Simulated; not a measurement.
Relaxed sheet of LuP:

```
CELL_PARAMETERS angstrom
4.46146 0.00000 0.00000
-2.23073 3.86374 0.00000
0.00000 0.00000 28.00000
ATOMIC_POSITIONS crystal
Lu 0.33333 0.66667 0.50000
P 0.66667 0.33333 0.50000
```

Level of theory: DFT PBE+D3(BJ), scalar-relativistic, plane waves, PAW. Plane waves to 420 eV, a k mesh through Γ of 9×9×1 on the computed 2-atom cell and Gaussian smearing (0.02 eV); no spin polarisation. No periodic images along c.

Atoms relax at each strain; gaps are the least on the k mesh and, where one was run, the band path; stress is positive in compression. Unstrained, the thickness is 0.000 Å; its gap was read on the k mesh alone and doesn't compare with the rows, so it is left out.

Under biaxial strain:

| strain (%) | ΔE (meV/cell) | σxx (N/m) | σyy (N/m) | gap | thickness (Å) |
| --- | --- | --- | --- | --- | --- |
| -4 | 161.7 | 4.13 | 4.13 | 1.64 eV | 0.000 |
| -2 | 38.1 | 1.86 | 1.86 | 1.71 eV | 0.000 |
| +2 | 34.7 | -1.53 | -1.53 | 1.77 eV | 0.000 |
| +4 | ? | ? | ? | ? | ? |
| +7 | 370.0 | -4.16 | -4.16 | 1.61 eV | 0.000 |

**Question.** Fill in the missing row.

**Answer.** ΔE (meV/cell): 131.1, σxx (N/m): -2.77, σyy (N/m): -2.77, gap: 1.75 eV, thickness (Å): 0.000.

Spin-orbit coupling is left out, which matters for the bands of heavy elements. The sheet is a generated trial structure of the honeycomb type, which may not exist.

The stresses at ±2 % give slopes of 85 (xx) and 85 N/m (yy), which are C11 + C12 and C22 + C12 of the sheet. The energy agrees: (ΔE₊ + ΔE₋)/(ε²·A) with A = 17.24 Å² is 169 N/m, against their sum of 170 N/m.

Wall time of the runs with 2 atoms in the input, where recorded: PBE+D3(BJ) relaxation (5 runs), 11 to 13 s each; PBE+D3(BJ) cell relaxation, 50 s. They ran on 2 threads of Arm Neoverse V1. Launch command: `dft run input.yaml --threads 2 --pin off --max-ram 5632MiB --backend cpu --events-out ev --progress --plain --runs-dir out`. The times give a sense of scale, and aren't a controlled comparison. The hosts were shared with other jobs. The program was a development build.
